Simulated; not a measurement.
# TiAs (F-43m): notebook

One crystal, TiAs, is run at these levels: r2SCAN, r2SCAN+U; tasks: relaxation of cell and atoms.

All numbers are computed with an electronic-structure code; they aren't measurements. Logs are shortened: lines on timing, memory, paths and dates and some standing lists are left out, and cuts for length are marked.

### Step 1. The crystal as given

It takes space group F-43m (No. 216, cubic). Conventional cell: a = 5.763 Å, b = 5.763 Å, c = 5.763 Å, α = 90.00°, β = 90.00°, γ = 90.00°. Around Ti (site symmetry -43m) lie 4 As at 2.50 Å. As (site symmetry -43m) has 4 Ti at 2.50 Å as nearest neighbours.

The cell was built by a generator and needn't be a form met in nature.

### Step 2. Relaxation of cell and atoms, r2SCAN

input.yaml

```yaml
crystal:
  lattice:
    - [0.0, 2.88157, 2.88157]
    - [2.88157, 0.0, 2.88157]
    - [2.88157, 2.88157, 0.0]
  atoms:
    - { symbol: Ti, position: [0.0, 0.0, 0.0] }
    - { symbol: As, position: [0.75, 0.75, 0.75] }
hamiltonian:
  xc: r2scan
  pseudopotentials: { kind: paw }
kpoints:
  mp_grid: { grid: [8, 8, 8] }
scf:
  occupations: { method: fermi_dirac, width: 0.05 }
output:
  forces: true
  stress: true
  eigenvalues: true
relax:
  f_tol: 0.01
  max_steps: 40
  cell: { stress_tol: 0.05 }
```

Potentials or basis: built-in PAW.

On the command line:

```bash
> dft run input.yaml --threads 2 --pin off --max-ram 5632MiB --backend cpu --events-out ev --progress --plain --runs-dir out
```

What it wrote:

```text
Warning: RAYON_NUM_THREADS=2 ignored (pool sized by the plan → 2); use --threads N
Engine: dft, x86_64-unknown-linux-gnu
Pseudopotentials: kind: paw
Pseudopotential: Ti, paw, valence charge 12, recommended cutoff 500 eV (meta_gga), Ti.paw
Pseudopotential: As, paw, valence charge 15, recommended cutoff 500 eV (meta_gga), As.paw
Functional definition: r2SCAN
  parameter k0 = 0.174
  parameter k1 = 0.065
  parameter a1 = 4.9479
  exchange = r2scan_x(k0 = k0, k1 = k1, a1 = a1)
  correlation = r2scan_c
Crystal: 2 atoms, lattice volume = 47.854 Å³
Basis set: ecut = 500 eV, 1243 PW (Γ), exchange–correlation on 120×120×120 points (64 copies of the dense FFT grid, shifted against one another)
Bands: 18, of which v1, the nominal top of the filled ones, is band 14 counted from 1 (13 counted from 0)
Symmetry: 24 space group operations
Space group: F-43m (ITA 216), of the structure as read, at distance tolerance 3.6e-5 Å
k-points: 29 of 512 (time reversal used)
Non-local potential: Ti, projectors of the file, l = 0: 3, l = 1: 2, l = 2: 3, l = 3: 1
Non-local potential: As, projectors of the file, l = 0: 2, l = 1: 2, l = 2: 3, l = 3: 1
PAW form: soft (Blöchl's): semilocal exchange-correlation on the pseudo side does not see the compensation charge
PAW frozen core: Ti, regenerated for the run's functional (the file was generated under x = pbe(κ = 0.804, μ = 0.2195149727645171), c = pbe(β = 0.06672455060314922))
PAW frozen core: As, regenerated for the run's functional (the file was generated under x = pbe(κ = 0.804, μ = 0.2195149727645171), c = pbe(β = 0.06672455060314922))
PAW one-centre angular grid: Ti, 590 points (default); XC on 160 Gauss nodes
PAW one-centre angular grid: As, 590 points (default); XC on 160 Gauss nodes
Initial density: superposition of atomic densities (neutral atoms: chi_scale 0, normalization atom), corrected by the library's trained network
Initial wavefunctions: pseudopotential atomic-orbital guess
Functional: x = r2scan, c = r2scan; τ floored in thin density (d = 2e-4 eV/Å³)
SCF iter   1: F=—  HF=-7369.864072 eV  |F-HF|=—  |Δ(HF+E_count)|=         —  Δρ=1.89e-2  dr2=2.55e-1  dr2_τ=2.02e-2  ethr=1.77e-3  ⟨swp⟩=5.5  Hψ=2274  notcnv=0
preconditioner: auto → Kerker (q_TF=auto, 2.480 Å⁻¹)  [metal: Δε(μ)=0.071 eV  Ē_g=6.401 eV  σ=0.050 eV  W_gap=0.33  n_scr=14 (ndim 8)  ℏωp=16.1 eV  f_vac=0.010  D(μ)=1.89/eV (n_scr^D=14)]
SCF iter   2: F=—  HF=-7369.847001 eV  |F-HF|=—  |Δ(HF+E_count)|=   1.71e-2  Δρ=5.64e-3  dr2=6.14e-3  dr2_τ=4.82e-3  ethr=9.44e-4  ⟨swp⟩=3.0  Hψ=1138  notcnv=0
SCF iter   3: F=—  HF=-7369.849720 eV  |F-HF|=—  |Δ(HF+E_count)|=   2.72e-3  Δρ=3.35e-3  dr2=2.63e-3  dr2_τ=2.68e-4  ethr=2.28e-5  ⟨swp⟩=2.3  Hψ=1025  notcnv=0
SCF iter   4: F=—  HF=-7369.851863 eV  |F-HF|=—  |Δ(HF+E_count)|=   2.14e-3  Δρ=5.75e-4  dr2=8.42e-5  dr2_τ=6.67e-6  ethr=9.75e-6  ⟨swp⟩=2.3  Hψ=924  notcnv=0
SCF iter   5: F=—  HF=-7369.851853 eV  |F-HF|=—  |Δ(HF+E_count)|=   1.08e-5  Δρ=1.98e-4  dr2=1.28e-5  dr2_τ=1.11e-6  ethr=3.12e-7  ⟨swp⟩=2.0  Hψ=875  notcnv=0
SCF iter   6: F=—  HF=-7369.851874 eV  |F-HF|=—  |Δ(HF+E_count)|=   2.12e-5  Δρ=8.00e-5  dr2=4.63e-6  dr2_τ=1.56e-7  ethr=4.75e-8  ⟨swp⟩=2.0  Hψ=647  notcnv=0
SCF iter   7: F=—  HF=-7369.851875 eV  |F-HF|=—  |Δ(HF+E_count)|=   1.64e-6  Δρ=1.99e-5  dr2=2.66e-7  dr2_τ=5.49e-9  ethr=1.72e-8  ⟨swp⟩=2.0  Hψ=633  notcnv=0
SCF iter   8: F=-7369.851876 eV  HF=-7369.851876 eV  |F-HF|=2.80e-9  |Δ(HF+E_count)|=   8.56e-8  Δρ=4.90e-6  dr2=1.59e-8  dr2_τ=4.33e-10  ethr=3.70e-10  ⟨swp⟩=5.0  Hψ=2049  notcnv=0
SCF 1 converged in 8 iterations: F = -7369.851876 eV  dr2 = 1.59e-8
relax step   1: F+E_penalty+E_count = -7369.85187554 eV  Δ(F+E_penalty+E_count) = +0.000e0 eV  max|allowed force component| = 1.691e-16 eV/Å  Δτ_max = 0.0000 Å  P = -1.049 GPa  Ω = 47.854 Å³  (8 SCF iters, dr2 threshold 1.00e-7 eV, accepted)
Crystal: 2 atoms, lattice volume = 47.145 Å³
Initial density: handed on by an earlier stage of this run
Initial wavefunctions: those handed on with the density
iter 1 solved again at ethr=8.00e-7 eV; its pass at ethr=3.10e-3 eV (dr2=2.16e-4 eV) is discarded
SCF iter   1: F=—  HF=-7369.850732 eV  |F-HF|=—  |Δ(HF+E_count)|=         —  Δρ=5.67e-4  dr2=2.24e-4  dr2_τ=1.91e-3  ethr=8.00e-7  ⟨swp⟩=2.0  Hψ=2835  notcnv=0
preconditioner: auto → Kerker (q_TF=auto, 2.486 Å⁻¹)  [metal: Δε(μ)=0.091 eV  Ē_g=6.213 eV  σ=0.050 eV  W_gap=0.39  n_scr=14 (ndim 8)  ℏωp=16.2 eV  f_vac=0.007  D(μ)=1.73/eV (n_scr^D=14)]
SCF iter   2: F=—  HF=-7369.854148 eV  |F-HF|=—  |Δ(HF+E_count)|=   3.42e-3  Δρ=3.64e-4  dr2=7.54e-5  dr2_τ=3.46e-6  ethr=8.00e-7  ⟨swp⟩=2.0  Hψ=918  notcnv=0
SCF iter   3: F=—  HF=-7369.854151 eV  |F-HF|=—  |Δ(HF+E_count)|=   2.54e-6  Δρ=2.16e-4  dr2=3.46e-5  dr2_τ=5.21e-7  ethr=2.79e-7  ⟨swp⟩=1.0  Hψ=522  notcnv=0
SCF iter   4: F=—  HF=-7369.854154 eV  |F-HF|=—  |Δ(HF+E_count)|=   3.79e-6  Δρ=8.91e-5  dr2=3.75e-6  dr2_τ=2.26e-7  ethr=1.28e-7  ⟨swp⟩=2.9  Hψ=796  notcnv=0
SCF iter   5: F=—  HF=-7369.854154 eV  |F-HF|=—  |Δ(HF+E_count)|=   6.87e-7  Δρ=3.55e-5  dr2=6.23e-7  dr2_τ=2.98e-8  ethr=1.39e-8  ⟨swp⟩=2.0  Hψ=885  notcnv=0
SCF iter   6: F=-7369.854154 eV  HF=-7369.854154 eV  |F-HF|=5.83e-9  |Δ(HF+E_count)|=   3.32e-7  Δρ=9.47e-6  dr2=4.57e-8  dr2_τ=2.45e-9  ethr=7.41e-10  ⟨swp⟩=5.0  Hψ=2067  notcnv=0
SCF 2 converged in 6 iterations: F = -7369.854154 eV  dr2 = 4.57e-8
relax step   2: F+E_penalty+E_count = -7369.85415405 eV  Δ(F+E_penalty+E_count) = -2.279e-3 eV  max|allowed force component| = 8.464e-17 eV/Å  Δτ_max = 0.0000 Å  P = +0.123 GPa  Ω = 47.145 Å³  energy of the carried Pulay correction = +1.992e-4 eV  (6 SCF iters, dr2 threshold 2.00e-7 eV, accepted)
Crystal: 2 atoms, lattice volume = 47.219 Å³
iter 1 solved again at ethr=1.14e-8 eV; its pass at ethr=3.10e-3 eV (dr2=3.09e-6 eV) is discarded
SCF iter   1: F=—  HF=-7369.854124 eV  |F-HF|=—  |Δ(HF+E_count)|=         —  Δρ=6.11e-5  dr2=2.26e-6  dr2_τ=2.11e-5  ethr=1.14e-8  ⟨swp⟩=2.0  Hψ=2767  notcnv=0
preconditioner: auto → Kerker (q_TF=auto, 2.486 Å⁻¹)  [metal: Δε(μ)=0.090 eV  Ē_g=6.207 eV  σ=0.050 eV  W_gap=0.39  n_scr=14 (ndim 8)  ℏωp=16.2 eV  f_vac=0.008  D(μ)=1.74/eV (n_scr^D=14)]
SCF iter   2: F=—  HF=-7369.854161 eV  |F-HF|=—  |Δ(HF+E_count)|=   3.64e-5  Δρ=3.92e-5  dr2=7.72e-7  dr2_τ=3.78e-8  ethr=8.37e-9  ⟨swp⟩=2.0  Hψ=915  notcnv=0
SCF iter   3: F=—  HF=-7369.854161 eV  |F-HF|=—  |Δ(HF+E_count)|=   5.08e-8  Δρ=2.27e-5  dr2=3.36e-7  dr2_τ=6.22e-9  ethr=2.86e-9  ⟨swp⟩=1.0  Hψ=522  notcnv=0
SCF iter   4: F=—  HF=-7369.854161 eV  |F-HF|=—  |Δ(HF+E_count)|=   4.11e-8  Δρ=8.96e-6  dr2=3.85e-8  dr2_τ=2.31e-9  ethr=1.25e-9  ⟨swp⟩=3.0  Hψ=874  notcnv=0
SCF iter   5: F=-7369.854161 eV  HF=-7369.854161 eV  |F-HF|=1.99e-9  |Δ(HF+E_count)|=   6.12e-9  Δρ=3.38e-6  dr2=6.84e-9  dr2_τ=2.50e-10  ethr=1.40e-10  ⟨swp⟩=4.0  Hψ=1571  notcnv=0
SCF 3 converged in 5 iterations: F = -7369.854161 eV  dr2 = 6.84e-9
relax step   3: F+E_penalty+E_count = -7369.85416088 eV  Δ(F+E_penalty+E_count) = -6.823e-6 eV  max|allowed force component| = 6.997e-17 eV/Å  Δτ_max = 0.0000 Å  P = -0.003 GPa  Ω = 47.219 Å³  energy of the carried Pulay correction = +1.784e-4 eV  (5 SCF iters, dr2 threshold 3.79e-8 eV, accepted)
Initial wavefunctions: pseudopotential atomic-orbital guess (no wavefunctions were taken with the density)
iter 1 solved again at ethr=7.22e-8 eV; its pass at ethr=3.10e-3 eV (dr2=1.95e-5 eV) is discarded
SCF iter   1: F=—  HF=-7369.853993 eV  |F-HF|=—  |Δ(HF+E_count)|=         —  Δρ=1.95e-5  dr2=2.75e-8  dr2_τ=2.21e-7  ethr=7.22e-8  ⟨swp⟩=3.0  Hψ=3544  notcnv=0
SCF iter   2: F=—  HF=-7369.853993 eV  |F-HF|=—  |Δ(HF+E_count)|=   2.12e-7  Δρ=1.08e-5  dr2=1.38e-8  dr2_τ=1.07e-8  ethr=1.02e-10  ⟨swp⟩=2.0  Hψ=870  notcnv=0
SCF iter   3: F=—  HF=-7369.853993 eV  |F-HF|=—  |Δ(HF+E_count)|=   2.04e-8  Δρ=2.33e-6  dr2=2.49e-9  dr2_τ=2.31e-10  ethr=5.11e-11  ⟨swp⟩=2.3  Hψ=716  notcnv=0
SCF iter   4: F=—  HF=-7369.853993 eV  |F-HF|=—  |Δ(HF+E_count)|=  2.67e-10  Δρ=7.93e-7  dr2=4.87e-10  dr2_τ=1.24e-11  ethr=9.21e-12  ⟨swp⟩=2.3  Hψ=828  notcnv=0
SCF iter   5: F=—  HF=-7369.853993 eV  |F-HF|=—  |Δ(HF+E_count)|=  2.16e-10  Δρ=4.35e-7  dr2=1.13e-10  dr2_τ=8.25e-12  ethr=1.80e-12  ⟨swp⟩=3.0  Hψ=941  notcnv=0
SCF iter   6: F=—  HF=-7369.853993 eV  |F-HF|=—  |Δ(HF+E_count)|=  9.09e-12  Δρ=2.15e-7  dr2=3.17e-11  dr2_τ=1.17e-12  ethr=1.00e-12  ⟨swp⟩=3.0  Hψ=893  notcnv=0
SCF iter   7: F=-7369.853993 eV  HF=-7369.853993 eV  |F-HF|=9.09e-13  |Δ(HF+E_count)|=  9.09e-12  Δρ=5.54e-8  dr2=2.42e-12  dr2_τ=3.94e-14  ethr=1.00e-12  ⟨swp⟩=5.0  Hψ=1949  notcnv=0
SCF 4 converged in 7 iterations: F = -7369.853993 eV  dr2 = 2.42e-12
relax step   4: F+E_penalty+E_count = -7369.85399307 eV  Δ(F+E_penalty+E_count) = +1.678e-4 eV  max|allowed force component| = 6.115e-17 eV/Å  Δτ_max = 0.0000 Å  P = -0.004 GPa  Ω = 47.219 Å³  stress off target by 4.43e-3 GPa  SCF on the basis re-selected at this cell (its energy is not comparable with the rows above)  (7 SCF iters)
basis re-selected at this cell: Δ(F+E_penalty+E_count) = +1.678e-4 eV, ΔP = -0.002 GPa vs the last step (what re-selecting the basis moved, of the pressure what is left beyond the Pulay correction that the steps carried, after the strain that the cell walked since its last selection, with what the two solves' SCF thresholds leave and, on support functions, any second-order correction that the steps lacked; it is no measure of the basis error at this ecutwfc). This SCF's stress stands 4.43e-3 GPa from its target on what of the cell is left free (relax.cell.stress_tol is 5.00e-2 GPa) and its largest allowed force component is 6.11e-17 eV/Å (relax.f_tol is 1.00e-2 eV/Å): within both
SCF converged after 7 iterations
Free energy (F): -7369.853993 eV
Harris-Foulkes:  -7369.853993 eV  (|F-HF|=9.09e-13)
Internal energy: -7369.839458 eV  (E = F + TS)
E sigma→0 (E₀):  -7369.846725 eV
Entropy (-TS):   -0.014536 eV (-7.268 meV/atom)
Fermi energy:    9.042308 eV
--- Per-component energies (eV) ---
  E_band       = -487.693570
  E_kinetic    = 375.220539
  E_local      = -3011.445482  (includes V_loc(G=0)·N_el)
  E_nonlocal   = -662.077644
  E_hartree    = 1486.939457
  E_xc         = -167.108051
  E_vxc        = -216.920031  (∫ρ·V_xc dr)
  E_paw        = -2904.386701  (= ΣΔE_a)
  E_vpaw       = 40.185047  (= ΣTr[D̂ρ^β])
  E_aug_tail   = 0.000091  (compensation charges beyond the density's cutoff)
  E_vtau       = 13.464952  (kinetic-family band-sum trace: ∫τ·v_τ [+ j·A + Jᵃ·Aᵃ] dr)
  E_ewald      = -2485.270801
  E_core_change = -1.710865  (= ΣΔE_core)
  E_smearing   = -0.014536  (= −TS)
  E_closure    = -0.000000  (closes the sum)
  Σ components = -7369.853993   (vs F -7369.853993, Δ=0.00e0)
--- Forces (eV/Å), atoms counted from 1 ---
  atom   1  Ti     0.00000000     0.00000000     0.00000000
  atom   2  As     0.00000000     0.00000000    -0.00000000
  max |Σ_I F_I| component: 1.18e-16 eV/Å
--- Stress (GPa, compression-positive) ---
       -0.004426      -0.000000      -0.000000
       -0.000000      -0.004426       0.000000
       -0.000000       0.000000      -0.004426
  P = ⅓ Tr σ = -0.0044 GPa (-0.044 kbar)
--- Band table (eV; the first three rows and the last of 29) ---
  k-point 0: bands = ["-51.0949", "-26.8485", "-26.8485", "-26.8485", "-26.7472", "-26.7472", "-26.2021", "-26.2021", "-26.2021", "-3.1518", "6.1703", "6.1703", "6.1703", "9.5513", "9.5513", "12.3534", "13.6935", "13.6935"]
  k-point 1: bands = ["-51.0947", "-26.8460", "-26.8460", "-26.8383", "-26.7473", "-26.7473", "-26.2170", "-26.2052", "-26.2052", "-3.0265", "5.8851", "6.2246", "6.2246", "9.5084", "9.5084", "12.2891", "13.4597", "13.4597"]
  k-point 2: bands = ["-51.0941", "-26.8399", "-26.8399", "-26.8116", "-26.7474", "-26.7474", "-26.2554", "-26.2128", "-26.2128", "-2.7024", "5.2869", "6.3450", "6.3450", "9.4808", "9.4808", "11.2002", "12.8923", "12.8923"]
  k-point 28: bands = ["-51.0926", "-26.8158", "-26.8107", "-26.7602", "-26.7496", "-26.7490", "-26.3147", "-26.2528", "-26.2494", "-1.8498", "5.3028", "5.7081", "6.7384", "8.3715", "9.3146", "10.0767", "10.3948", "11.3234"]
--- Relaxed structure (3 steps of the walk, 3 accepted, 1 SCFs on fresh bases) ---
  F+E_penalty+E_count = -7369.85399307 eV   max|allowed force component| = 6.115e-17 eV/Å   (the final SCF, on the basis selected at the relaxed cell)
  cell:  # Å, volume = 47.2189 Å³
    - [-1.0254436216202373e-33, 2.868767564430321, 2.868767564430321]
    - [2.868767564430321, 1.8279647168012927e-33, 2.868767564430321]
    - [2.868767564430321, 2.868767564430321, 4.585834829606031e-33]
  atoms:
    - { symbol: Ti, position: [2.0607807532678283e-34, -2.7291420786519885e-34, -5.736768042880712e-34] }
    - { symbol: As, position: [0.75, 0.75, 0.75] }
```

Run time: 13 s. Hardware: 2 threads of Intel Xeon Platinum 8375C at 2.90GHz (Ice Lake), shared host; peak memory 0.54 GiB.

What came out:

- Free energy: -7369.8540 eV
- Relaxed volume: 23.61 Å³/atom
- Relaxed cell: a = 4.057 Å, b = 4.057 Å, c = 4.057 Å, α = 60.00°, β = 60.00°, γ = 60.00°
- Space group after relaxing (to 0.05 Å): F-43m (No. 216)
- Energy gained by relaxing: 1.1 meV/atom
- Ionic steps: 4
- Pressure after relaxing: 0.0 GPa
- Band gap on the k mesh: none (metal or under the smearing width)

Step by step:
| step | energy change (eV) | largest force (eV/Å) | volume (Å³) |
| --- | --- | --- | --- |
| 1 | 0.0000 | 0.0000 | 47.85 |
| 2 | -0.0023 | 0.0000 | 47.15 |
| 3 | -0.0023 | 0.0000 | 47.22 |
| 4 | -0.0021 | 0.0000 | 47.22 |

Final structure:
```yaml
crystal:
  lattice:
    - [0.00000, 2.86877, 2.86877]
    - [2.86877, 0.00000, 2.86877]
    - [2.86877, 2.86877, 0.00000]
  atoms:
    - { symbol: Ti, position: [0.00000, 0.00000, 0.00000] }
    - { symbol: As, position: [0.75000, 0.75000, 0.75000] }
```

Caveat: the plane-wave basis is chosen anew once the cell has moved, so the energies of steps on either side of that aren't comparable; the PAW data sets come from PBE, with cores solved anew for the run's functional, which leaves a small shift of forces and pressure.

### Step 3. Relaxation of cell and atoms, r2SCAN+U

input.yaml, as its differences from that of step 2:

```diff
@@ -11,2 +11,3 @@
   pseudopotentials: { kind: paw }
+  hubbard: { sites: [{ species: Ti, l: d, u_eff: 1.0 }] }
 kpoints:
@@ -19,2 +20,6 @@
   eigenvalues: true
+  write_density: true
+  write_potential: true
+  elf: true
+  volumetric_format: npy
 relax:
```

Potentials or basis: built-in PAW.

On the command line:

```bash
> dft run input.yaml --threads 2 --pin off --max-ram 5632MiB --backend cpu --events-out ev --progress --plain --runs-dir out
```

What it wrote:

```text
Warning: RAYON_NUM_THREADS=2 ignored (pool sized by the plan → 2); use --threads N
Ti: projections on atomic orbitals take those of the free atom [Ne] 3s2 3p6 3d2 4s2, of charge +0.00 (hamiltonian.pseudopotentials.projection_atoms); the dataset's partial waves leave at most 4.1e-7 of an orbital's norm unspanned inside its sphere
As: projections on atomic orbitals take those of the free atom [Ar] 3d10 4s2 4p3, of charge +0.00 (hamiltonian.pseudopotentials.projection_atoms); the dataset's partial waves leave at most 1.7e-6 of an orbital's norm unspanned inside its sphere
[... 7 set-up lines as earlier in the session ...]
[... 92 lines left out ...]
  P = ⅓ Tr σ = 0.0346 GPa (0.346 kbar)
--- Band table (eV; the first three rows and the last of 29) ---
  k-point 0: bands = ["-51.3561", "-26.9180", "-26.9180", "-26.9180", "-26.7812", "-26.7812", "-26.4178", "-26.4178", "-26.4178", "-3.1996", "6.1198", "6.1198", "6.1198", "9.7446", "9.7446", "12.2025", "13.5283", "13.5283"]
  k-point 1: bands = ["-51.3559", "-26.9151", "-26.9151", "-26.9058", "-26.7812", "-26.7812", "-26.4345", "-26.4213", "-26.4213", "-3.0750", "5.8327", "6.1743", "6.1743", "9.6958", "9.6958", "12.1327", "13.3011", "13.3011"]
  k-point 2: bands = ["-51.3553", "-26.9078", "-26.9078", "-26.8720", "-26.7814", "-26.7814", "-26.4794", "-26.4300", "-26.4300", "-2.7523", "5.2282", "6.2988", "6.2988", "9.6495", "9.6495", "11.0618", "12.7527", "12.7527"]
  k-point 28: bands = ["-51.3539", "-26.8787", "-26.8703", "-26.7941", "-26.7865", "-26.7832", "-26.5617", "-26.4776", "-26.4707", "-1.9008", "5.3130", "5.6377", "6.6460", "8.3192", "9.2908", "10.2356", "10.2717", "11.3408"]
Occupation matrices written to <dir>
--- Relaxed structure (2 steps of the walk, 2 accepted, 1 SCFs on fresh bases) ---
  F+E_penalty+E_count = -7368.93111391 eV   max|allowed force component| = 1.001e-16 eV/Å   (the final SCF, on the basis selected at the relaxed cell)
  cell:  # Å, volume = 47.6459 Å³
    - [3.678221686246504e-34, 2.877387857605161, 2.877387857605161]
    - [2.877387857605161, 5.71637049940474e-34, 2.877387857605161]
    - [2.877387857605161, 2.877387857605161, 7.133520846053826e-34]
  atoms:
    - { symbol: Ti, position: [2.130401724662012e-34, -1.8797662276429517e-34, -2.5759759415847858e-34] }
    - { symbol: As, position: [0.75, 0.75, 0.75] }
```

It took 11 s on 2 threads of Intel Xeon Platinum 8375C at 2.90GHz (Ice Lake), shared host; peak memory 0.56 GiB.

What came out:

```yaml
Free_energy: -7368.9311 eV
Relaxed_volume: 23.82 Å³/atom
Relaxed_cell: a = 4.069 Å, b = 4.069 Å, c = 4.069 Å, α = 60.00°, β = 60.00°, γ = 60.00°
Space_group_after_relaxing_to_0.05_Å: F-43m (No. 216)
Energy_gained_by_relaxing: 0.1 meV/atom
Ionic_steps: 3
Pressure_after_relaxing: 0.0 GPa
Band_gap_on_the_k_mesh: none (metal or under the smearing width)
```

Step by step:
```csv
step,energy change (eV),largest force (eV/Å),volume (Å³)
1,0.0000,0.0000,47.85
2,-0.0002,0.0000,47.65
3,-0.0002,0.0000,47.65
```

Final structure:
```cif
data_structure
_symmetry_space_group_name_H-M 'P 1'
_symmetry_Int_Tables_number 1
_cell_length_a 4.0692
_cell_length_b 4.0692
_cell_length_c 4.0692
_cell_angle_alpha 60.000
_cell_angle_beta 60.000
_cell_angle_gamma 60.000
_cell_volume 47.65
loop_
_atom_site_label
_atom_site_type_symbol
_atom_site_fract_x
_atom_site_fract_y
_atom_site_fract_z
_atom_site_occupancy
Ti1 Ti 0.00000 0.00000 0.00000 1
As1 As 0.75000 0.75000 0.75000 1
```

Eigenvalues of the final occupation matrices:
| site | spin | trace | eigenvalues |
| --- | --- | --- | --- |
| site 1 | 1 | 1.34 | 0.12 0.12 0.37 0.37 0.37 |

Caveat: the plane-wave basis is chosen anew once the cell has moved, so the energies of steps on either side of that aren't comparable; U without spin polarisation on a metal has little footing; the PAW data sets come from PBE, with cores solved anew for the run's functional, which leaves a small shift of forces and pressure; the U is typed as a test and isn't derived for this compound.
